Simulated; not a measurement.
## Te2W: single point with PBE

The system is Te2W.

```
CELL_PARAMETERS angstrom
0.00000 3.39142 3.39142
3.39142 0.00000 3.39142
3.39142 3.39142 0.00000
ATOMIC_POSITIONS crystal
W 0.00000 0.00000 0.00000
Te 0.25000 0.25000 0.25000
Te 0.75000 0.75000 0.75000
```

Measurements of this composition are mostly on another form, of space group No. 31.

```json
{
  "Program": "unnamed code",
  "Task": "single point",
  "Functional": "PBE",
  "Potentials or basis": "SPMS NC",
  "Cutoff": "680 eV (not typed: the program's choice for these potentials)",
  "k mesh": "7 × 7 × 7",
  "Occupations": "fermi-dirac, width 0.05 eV",
  "Spin": "no spin polarisation"
}
```

| Quantity | Value |
| --- | --- |
| Pressure | -4.6 GPa |
| Band gap on the k mesh | none (metal or under the smearing width) |

Levels at points of the mesh, in eV from the Fermi level:
| k point | band 19 | band 20 | band 21 | band 22 | band 23 | band 24 | band 25 | band 26 | band 27 | band 28 |
| --- | --- | --- | --- | --- | --- | --- | --- | --- | --- | --- |
| (0.00, 0.00, 0.00) | -4.83 | -0.63 | -0.63 | -0.07 | -0.07 | -0.07 | 3.22 | 3.22 | 3.22 | 3.40 |

Wall time 4.1 s on 2 threads of Arm Neoverse N1 (shared host), peak memory 0.38 GiB.

Spin-orbit coupling is left out, which matters for the levels of Te, W.
